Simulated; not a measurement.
Notes on BaS

```
Ba S
1.0
    -0.00366    3.35093    3.36014
     3.27946    0.07032    3.28616
     3.24142    3.23891    0.10837
Ba S
1 1
Cartesian
  3.2481 6.5225 3.4637
  3.3006 3.3697 3.3425
```

Single point with PBE, spin-orbit coupling. Cutoff 420 eV, PAW datasets, 5×5×5 (shifted by 0.5, 0.5, 0 steps) k mesh, fermi-dirac filling (width 0.1 eV).

The state carries no moments; the state need not be the lowest.

Question: What does the stress say?

Answer: The pressure is -1.6 GPa (compression positive), so with the atoms held at these fractions the cell would first shrink. The principal stresses -2.7, -1.8, -0.5 GPa differ, so its shape would change too.

Question: Give the Bader charges.

Answer: Bader charges in e: Ba +1.43, S -1.43. In the mean Ba gives up most and S takes most.

Question: What is the band gap?

Answer: The gap on the k mesh is 2.33 eV; the mesh may miss the band edges, so the true gap of this level can be smaller.

Question: Where is the largest force?

Answer: The largest is on S2 (and as large on other atoms): 0.16 eV/Å, components (-0.04, -0.15, 0.04). It makes 158° with the line to a nearest neighbour, Ba1 at 3.16 Å, pointing away from it.

Origin: a known structure type with other elements, at an estimated volume, so it need not be a known compound. Caveats: an odd or shifted mesh can miss the band edges, so this level's true gap may be smaller.

Timing: the run behind this (2 atoms in its input) took 26 s of wall time on 2 threads (processor not recorded). The program was a development build.
